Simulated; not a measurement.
**What settings do to one calculation: Zr started on a Ti site in cubic perovskite CaTiO3, 20 atoms, charge 0**

unnamed code (PAW, plane waves), atoms fixed. The base input:

```yaml
crystal:
  lattice:
    - [7.682614, 0.000000, 0.000000]
    - [0.000000, 7.682614, 0.000000]
    - [0.000000, 0.000000, 3.841307]
  atoms:
    - { symbol: Ca, position: [0.003156, 0.000130, 0.966232] }
    - { symbol: Ca, position: [0.992647, 0.483390, 0.020622] }
    - { symbol: Ca, position: [0.487929, 0.009895, 0.016791] }
    - { symbol: Ca, position: [0.492822, 0.491129, 0.007809] }
    - { symbol: Zr, position: [0.260512, 0.248370, 0.499954] }
    - { symbol: Ti, position: [0.253073, 0.748454, 0.515940] }
    - { symbol: Ti, position: [0.741668, 0.260419, 0.517644] }
    - { symbol: Ti, position: [0.740028, 0.746075, 0.518614] }
    - { symbol: O, position: [0.245489, 0.255403, 0.019055] }
    - { symbol: O, position: [0.257110, 0.758125, 0.010735] }
    - { symbol: O, position: [0.758093, 0.248519, 0.998384] }
    - { symbol: O, position: [0.753116, 0.758215, 0.986430] }
    - { symbol: O, position: [0.992655, 0.238047, 0.499421] }
    - { symbol: O, position: [0.001668, 0.753318, 0.485126] }
    - { symbol: O, position: [0.504194, 0.254938, 0.482341] }
    - { symbol: O, position: [0.500956, 0.755102, 0.465204] }
    - { symbol: O, position: [0.260187, 0.009265, 0.495252] }
    - { symbol: O, position: [0.256714, 0.512799, 0.514202] }
    - { symbol: O, position: [0.747600, 0.980126, 0.487489] }
    - { symbol: O, position: [0.746087, 0.508708, 0.500516] }
kpoints:
  mp_grid: { grid: [2, 2, 2], shift: [0.5, 0.5, 0.5] }
hamiltonian:
  xc: pbesol
scf:
  occupations: { method: fermi_dirac, width: 0.01 }
output:
  forces: true
  eigenvalues: true
  stress: true
  populations: true
```

Command:

```sh
dft run in.yaml --threads 8 --pin off --max-ram 13300MiB --runs-dir r --events-out ev --progress --plain
```

It converged in 8 iterations and 25 s of wall time on a shared host; largest force component 4.74 eV/Å, pressure 13.89 GPa. The cutoff was the default, 420 eV. The base isn't a converged reference: it has few k points, and its atoms are unrelaxed. Each run below changes the keys shown and caps the iterations.

```tsv
run	changed	ending	iterations	free energy less the base (meV per atom)	rms change of forces (eV/Å)	change of pressure (GPa)	wall time (s, shared host)
1	mixing algorithm linear, max_iter 70	refused	–	–	–	–	–
2	mixing algorithm broyden, accuracy high, max_iter 80	converged	13	0.0	0.000	0.00	28 CPU
3	max_iter 9	converged	8	0.0	0.000	0.00	21 CPU
4	mixing beta 1.5, xc hf, max_iter 70	refused	–	–	–	–	–
5	occupations tetrahedron, xc r2scan, max_iter 70	converged	10	other zero	0.149	2.43	51 CPU
6	max_iter 14, total_charge 2	converged	11	other zero	0.725	9.71	24 CPU
7	mixing beta 0.6, max_iter 90	converged	10	0.0	0.000	0.00	20 CPU
8	n_extra_bands 4, max_iter 90	converged	10	0.0	0.000	0.00	23 CPU
```

«Other zero»: another functional, charge or dispersion term moves the zero of energy, so the difference says nothing of accuracy.

Task: Which changes leave the result alone, and which of the same physical model moves the forces most?

Result: The forces move by under 0.002 eV/Å in runs 2, 3, 7, 8. Among the runs with the same functional, charge and dispersion term, none moves them by over 0.01 eV/Å.

Task: Why did some runs give no result?

Result: - run 1: YAML parse error: error: line 34 column 24: unknown variant `linear`, expected one of auto, anderson, broyden, msr1
- run 4: invalid value for `scf.mixing.beta`: must be finite and in (0, 1]; got 1.5

Hardware used for the timed runs behind this: 8 threads of Intel Xeon at 2.5 GHz. The machines were shared with other jobs. The program was a development build.
